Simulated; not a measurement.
**Relaxation: Al2CdS4**

Input:

```yaml
crystal:
  lattice:
    - [0.0, 5.510047, 0.0]
    - [5.510047, 0.0, 0.0]
    - [2.755024, 2.755024, -5.119828]
  atoms:
    - { symbol: S, position: [0.405, 0.405, 0.73] }
    - { symbol: S, position: [0.595, 0.135, 0.27] }
    - { symbol: S, position: [0.865, 0.865, 0.73] }
    - { symbol: S, position: [0.135, 0.595, 0.27] }
    - { symbol: Al, position: [0.75, 0.25, 0.5] }
    - { symbol: Al, position: [0.5, 0.5, 0.0] }
    - { symbol: Cd, position: [0.0, 0.0, 0.0] }
  symmetry: { tolerance: 0.0003 }
kpoints:
  mp_grid: { grid: [5, 5, 5], shift: [0, 0, 0] }
magnetization:
  spin_polarized: false
scf:
  occupations: { method: fermi_dirac, width: 0.0119 }
  lower_state_search: "off"
hamiltonian:
  pseudopotentials: { kind: paw }
  xc: r2scan
basis:
  ecutwfc: 500
  fft_grid_basis: typed
relax:
  max_steps: 80
  cell: { p_target: 0.0 }
output:
  forces: true
  stress: true
  eigenvalues: true
  bader: true
  populations: true
  elf: true
  write_potential: true
  volumetric_format: npy
  dos:
    e_range: [-12, 8]
    de: 0.05
    projected: { site_lists: { Al: [Al], Cd: [Cd], S: [S] } }
  write_density: true
checkpoint:
  read: saved_state
```

The command:

```bash
dft run input.yaml --threads 2 --pin off --max-ram 3584MiB --backend cpu --events-out ev --progress --plain --runs-dir out
```

Origin of the cell: a known structure type with other elements, at an estimated volume, so it need not be a known compound.

The saved state is a converged single point of the same cell.

Excerpt of the output:

```
Pseudopotentials: kind: paw
Pseudopotential: S, paw, valence charge 6, recommended cutoff 500 eV (meta_gga), S.paw
Pseudopotential: Al, paw, valence charge 3, recommended cutoff 500 eV (meta_gga), Al.paw
Pseudopotential: Cd, paw, valence charge 20, recommended cutoff 500 eV (meta_gga), Cd.paw
Functional definition: r2SCAN
  exchange = r2scan_x(k0 = k0, k1 = k1, a1 = a1)
  correlation = r2scan_c
Crystal: 7 atoms, lattice volume = 155.441 Å³
Basis set: ecut = 500 eV, 3963 PW (Γ), exchange–correlation on 180×180×192 points (64 copies of the dense FFT grid, shifted against one another)
Bands: 32, of which v1, the nominal top of the filled ones, is band 25 counted from 1 (24 counted from 0)
Symmetry: 4 space group operations
[… 12 lines left out …]
Initial density: read from a saved state, or passed on in memory by an earlier SCF of this step, an earlier step, the calling program or the single point that the run made first
Functional: x = r2scan, c = r2scan; τ floored in thin density (d = 2e-4 eV/Å³)
SCF iter   1: F=-12980.355042 eV  HF=-12980.354558 eV  Δρ=4.76e-4  dr2=2.32e-4  dr2_τ=1.08e-4
SCF iter   2: F=-12980.355134 eV  HF=-12980.355077 eV  Δρ=2.54e-4  dr2=7.59e-5  dr2_τ=3.01e-5
SCF iter   3: F=-12980.355159 eV  HF=-12980.355158 eV  Δρ=4.31e-5  dr2=4.28e-6  dr2_τ=1.99e-7
SCF iter   4: F=-12980.355159 eV  HF=-12980.355159 eV  Δρ=1.90e-5  dr2=4.64e-7  dr2_τ=9.46e-8
SCF iter   5: F=-12980.355159 eV  HF=-12980.355159 eV  Δρ=4.89e-6  dr2=2.68e-8  dr2_τ=4.17e-9
relax step   1: F+E_penalty+E_count = -12980.355159 eV  Δ(F+E_penalty+E_count) = +0.000e0 eV  max|allowed force component| = 3.055e-1 eV/Å  Δτ_max = 0.0000 Å  P = +0.192 GPa  Ω = 155.441 Å³ […]
relax step   2: F+E_penalty+E_count = -12980.390495 eV  Δ(F+E_penalty+E_count) = -3.534e-2 eV  max|allowed force component| = 5.881e-2 eV/Å  Δτ_max = 0.0578 Å  P = -0.432 GPa  Ω = 159.928 Å³ […]
relax step   3: F+E_penalty+E_count = -12980.394066 eV  Δ(F+E_penalty+E_count) = -3.571e-3 eV  max|allowed force component| = 1.748e-2 eV/Å  Δτ_max = 0.0087 Å  P = +0.070 GPa  Ω = 159.083 Å³ […]
relax step   4: F+E_penalty+E_count = -12980.394661 eV  Δ(F+E_penalty+E_count) = -5.955e-4 eV  max|allowed force component| = 6.714e-3 eV/Å  Δτ_max = 0.0014 Å  P = +0.045 GPa  Ω = 159.167 Å³ […]
relax step   5: F+E_penalty+E_count = -12980.394800 eV  Δ(F+E_penalty+E_count) = -1.387e-4 eV  max|allowed force component| = 6.388e-4 eV/Å  Δτ_max = 0.0009 Å  P = +0.004 GPa  Ω = 159.191 Å³ […]
relax step   6: F+E_penalty+E_count = -12980.395420 eV  Δ(F+E_penalty+E_count) = -6.200e-4 eV  max|allowed force component| = 6.322e-4 eV/Å  Δτ_max = 0.0000 Å  P = +0.007 GPa  Ω = 159.191 Å³  stress off target by 1.10e-2 GPa […]
SCF 6 converged in 5 iterations: F = -12980.395420 eV  dr2 = 4.74e-12
basis re-selected at this cell: Δ(F+E_penalty+E_count) = -6.200e-4 eV, ΔP = +0.002 GPa vs the last step (what re-selecting the basis moved, of the pressure what is left beyond the Pulay corre […]
SCF converged after 5 iterations
Free energy (F): -12980.395420 eV
Harris-Foulkes:  -12980.395420 eV  (|F-HF|=1.09e-11)
Internal energy: -12980.395420 eV  (E = F + TS)
E sigma→0 (E₀):  -12980.395420 eV
Fermi energy:    5.712423 eV
--- Per-component energies (eV) ---
  E_band       = -608.703775
  E_kinetic    = 981.759532
  E_local      = -5281.538189  (includes V_loc(G=0)·N_el)
  E_nonlocal   = 166.504567
  E_hartree    = 2381.971819
  E_xc         = -610.342653
  E_vxc        = -688.304243  (∫ρ·V_xc dr)
  E_paw        = -7490.759849  (= ΣΔE_a)
  E_vpaw       = -588.865206  (= ΣTr[D̂ρ^β])
  E_aug_tail   = 0.000008  (compensation charges beyond the density's cutoff)
  E_vtau       = 37.796064  (kinetic-family band-sum trace: ∫τ·v_τ [+ j·A + Jᵃ·Aᵃ] dr)
  E_ewald      = -3126.866602
  E_core_change = -1.124054  (= ΣΔE_core)
  E_smearing   = -0.000000  (= −TS)
  Σ components = -12980.395420   (vs F -12980.395420, Δ=0.00e0)
--- Forces (eV/Å), atoms counted from 1 ---
  atom   1  S      0.000278     0.000425     0.000632
  atom   2  S      0.000425    -0.000278    -0.000632
  atom   3  S     -0.000278    -0.000425     0.000632
  atom   4  S     -0.000425     0.000278    -0.000632
  atom   5  Al    -0.000000    -0.000000     0.000000
  atom   6  Al     0.000000    -0.000000    -0.000000
  atom   7  Cd     0.000000    -0.000000     0.000000
  max |Σ_I F_I| component: 3.56e-17 eV/Å
--- Stress (GPa, compression-positive) ---
        0.011004      -0.000001       0.000000
        0.000001       0.011004       0.000000
        0.000000       0.000000      -0.002324
  P = ⅓ Tr σ = 0.0066 GPa (0.066 kbar)
--- Relaxed structure (5 steps of the walk, 5 accepted, 1 SCFs on fresh bases) ---
  F+E_penalty+E_count = -12980.395420 eV   max|allowed force component| = 6.322e-4 eV/Å   (the final SCF, on the basis selected at the relaxed cell)
  cell:  # Å, volume = 159.1909 Å³
    - [-6.671e-15, 5.595722, 2.732e-7]
    - [5.595722, -6.671e-15, 2.732e-7]
    - [2.797861, 2.797861, -5.084005]
  atoms:
    - { symbol: S, position: [0.413659, 0.397823, 0.732181] }
    - { symbol: S, position: [0.602177, 0.145840, 0.267819] }
    - { symbol: S, position: [0.854160, 0.869996, 0.732181] }
    - { symbol: S, position: [0.130004, 0.586341, 0.267819] }
    - { symbol: Al, position: [0.75, 0.250000, 0.5] }
    - { symbol: Al, position: [0.5, 0.5, 0.0] }
    - { symbol: Cd, position: [0.0, 0.0, 0.0] }
--- Löwdin populations: 7 sites ---
  site symbol       q [e]
     0      S      6.5416
     1      S      6.5416
     2      S      6.5416
     3      S      6.5416
     4     Al      2.3895
     5     Al      2.3498
     6     Cd     18.6588
  spilling = 0.008706 (of n_electrons = 50.000000)
--- Bader charges: 7 sites ---
  site symbol  charge [e]  shift [e]
     0      S     -1.4146     0.0009
     1      S     -1.4146     0.0009
     2      S     -1.4146     0.0009
     3      S     -1.4146     0.0009
     4     Al      2.3466     0.0002
     5     Al      2.3482     0.0002
     6     Cd      0.9637     0.0034
  estimated error of the sums over rays = 4.2e-4 e
```

The starting structure.

Space group I-4 (No. 82); the run's cell has a = 5.510 Å, b = 5.510 Å, c = 6.434 Å, α = 64.65°, β = 64.65°, γ = 90.00°. Shortest distances: Al–S 2.26 Å, Cd–S 2.52 Å, S–S 3.58 Å.

The relaxed structure.

Space group I-4 (No. 82); the run's cell has a = 5.596 Å, b = 5.596 Å, c = 6.442 Å, α = 64.26°, β = 64.26°, γ = 90.00°. Shortest distances: Al–S 2.26 Å, Cd–S 2.55 Å.

```
Free energy lowered by                                                                 : 5.8 meV/atom
Volume change                                                                          : 2.41 %
Final pressure                                                                         : 0.01 GPa
Relaxation steps listed                                                                : 6
Formation energy (elements under the same functional, gases as molecules, uncorrected) : -1.161 eV/atom
```

Caveats: the relaxation held the start's symmetry, so the end may be a saddle point.

Time: 110 s on 2 threads of Arm Neoverse V2, on a shared host, peak memory 0.81 GiB, from a saved density.
